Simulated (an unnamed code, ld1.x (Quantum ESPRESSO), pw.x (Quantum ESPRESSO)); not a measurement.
From atom to crystal: RRKJ potential for Cd (Z = 48)

```json
{"Element": "Cd", "Generator": "ld1.x (Quantum ESPRESSO) 7.5", "Type": "norm-conserving RRKJ (Kleinman–Bylander form)", "Functional": "PBE", "Relativity": "scalar-relativistic", "Frozen core": "[Kr] 4d10", "Valence charge": "2", "Reference configuration": "5s2 5p0", "Partial waves": "5p (bound, empty): rc 3.10 bohr; 5s (bound): rc 2.30 bohr", "Local potential": "the s channel", "Core correction": "Bessel-smoothed model core, default radius (core density twice the valence density)", "rho0": "0.01"}
```

Crystal test: sc Cd in pw.x 7.5, no spin, 11³ k-points, Fermi–Dirac smearing 0.01 Ry, cutoffs 50/200 Ry. The reference is all-electron LAPW (unnamed code) with the same functional, mesh and smearing; V0 and B0 come from Birch–Murnaghan fits to the pressures at five volumes. Errors are pseudo minus all-electron; Δ is the rms difference of the E(V) curves that follow from these fits, minima aligned, over ±6 % about the mean V0. Mesh and smearing are coarse, so the numbers serve the comparison and aren't converged zero-temperature values; the lattice is a test structure that the element need not adopt.

| V (Å³/atom) | P all-electron (GPa) | P pseudo (GPa) |
| --- | --- | --- |
| 25.526 | 1.81 | -10.55 |
| 26.198 | 0.83 | -10.35 |
| 26.870 | -0.00 | -10.13 |
| 27.542 | -0.70 | -9.90 |
| 28.213 | -1.28 | -9.66 |

All-electron: a0 = 2.995 Å (V0 = 26.87 Å³/atom), B0 = 30.3 GPa.

Pseudopotential: mean pressure error (GPa): -10.25. The pressure does not cross zero within the volumes sampled, so no fit is given. The largest radius (3.10 bohr) exceeds half the bond length (2.83 bohr), so the spheres overlap, which is one possible source of error among others. This is a poor potential for the solid. The pseudo pressure rises with volume over the whole range, a mechanical instability.

**Question.** At the middle volume, how do free energy and pressure move when the wave cutoff is lowered (ecutrho kept at four times it)?

**Answer.**

```csv
cutoff (Ry),shift of F (meV/atom),shift of P (GPa)
22,+8.4,-0.25
30,+3.1,-0.00
40,+0.7,-0.03
```

The run at the middle volume (56 k-points, 7 iterations) took about 3.6 s on one core of a shared host (Neoverse-V1, 32 threads, 247 GiB, load 18).
